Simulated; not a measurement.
# CsH: the band gap up the ladder of functionals

The task here is to estimate one member of a computed series from the others.

Program: an electronic-structure code. PAW datasets, plane waves. The cell comes from a prototype generator: it can be a known phase or a hypothetical one. Spin polarisation is off.

### The cell

The cell was relaxed beforehand with r2SCAN.

In-plane lattice: a = 5.088 Å, b = 5.088 Å, γ = 120.0°; thickness between the outer nuclei 0.00 Å. Around Cs lie 3 H at 2.94 Å; around H lie 3 Cs at 2.94 Å.

The structure in full:

```
CELL_PARAMETERS angstrom
5.08790 0.00000 0.00000
-2.54395 4.40625 0.00000
0.00000 0.00000 24.60000
ATOMIC_POSITIONS crystal
Cs 0.33333 0.66667 0.33333
H 0.66667 0.33333 0.33333
```
Two periodic directions, a and b.

The first run:

Input file input.yaml:

```yaml
crystal:
  lattice:
    - [5.0878999541, 0.0, 0.0]
    - [-2.5439499771, 4.4062506122, 0.0]
    - [0.0, 0.0, 24.6]
  atoms:
    - { symbol: Cs, position: [0.3333333333, 0.6666666667, 0.3333333333] }
    - { symbol: H, position: [0.6666666667, 0.3333333333, 0.3333333333] }
  periodic: [true, true, false]
kpoints:
  mp_grid: { grid: [6, 6, 1] }
  band_path:
    path:
      - [0, 0, 0]
      - [0.5, 0, 0]
      - [0.3333333333333, 0.3333333333333, 0]
      - [0, 0, 0]
    npoints: 10
hamiltonian:
  xc: pbe
scf:
  occupations: { method: fermi_dirac, width: 0.02 }
  n_extra_bands: 4
output:
  forces: true
  stress: true
  eigenvalues: true
```

Command:

```
> dft run input.yaml --threads 2 --pin off --max-ram 29491MiB --backend cpu --events-out ev --progress --plain --runs-dir out
```

Among the steps run: PBE band path; r2SCAN; Single point with HSE06; PBE+SOC; PBE0; Single point with LDA; HSE06+SOC at the same geometry; r2SCANh; Hartree-Fock.

One of the session's tables, all rows but one given; the rest of the session is left out.

| level | gap (eV) |
| --- | --- |
| PBE | 2.56 |
| r2SCAN | 3.13 |
| HSE06 | 3.32 |
| PBE+SOC | 2.51 |
| PBE0 | ? |
| LDA | 2.68 |
| HSE06+SOC | 3.27 |
| r2SCANh | 3.60 |
| Hartree-Fock | 6.93 |

Q: Estimate the row for PBE0 from the others.

**Answer.** gap (eV): 3.95. In the column «gap (eV)» it lies between r2SCANh (3.60) and Hartree-Fock (6.93).

PBE+SOC gives the least gap, 2.51 eV, and Hartree-Fock the largest, 6.93 eV. Against HSE06, PBE is short by 0.76 eV, at 77 % of it, and r2SCAN 94 %. PBE0 lies 0.63 eV above HSE06, which differs from it by screening the long-range exchange.

Limits of these values: Warnings in the runs' records: stress exchange threshold loose, stress scf threshold loose, xc potential rough in thin density.

Run times: 9 timed runs behind this (inputs of 2 atoms) took 3 to 53 s of wall time each (median 33 s), on 2 threads of AMD EPYC 7R13 (Zen 3), plus one NVIDIA H100 GPU for 6 of the runs. For example: LDA single point, 3 s on 2 threads; PBE band structure, 4.7 s on 2 threads; r2SCAN single point, 9 s on 2 threads; PBE0 single point, 33 s on one NVIDIA H100 GPU, with 2 threads; HSE06 single point, 35 s on one NVIDIA H100 GPU, with 2 threads; r2SCANh single point, 47 s on one NVIDIA H100 GPU, with 2 threads. This isn't a like-for-like benchmark. The hosts were shared, so the times are rough. The program was a development build.
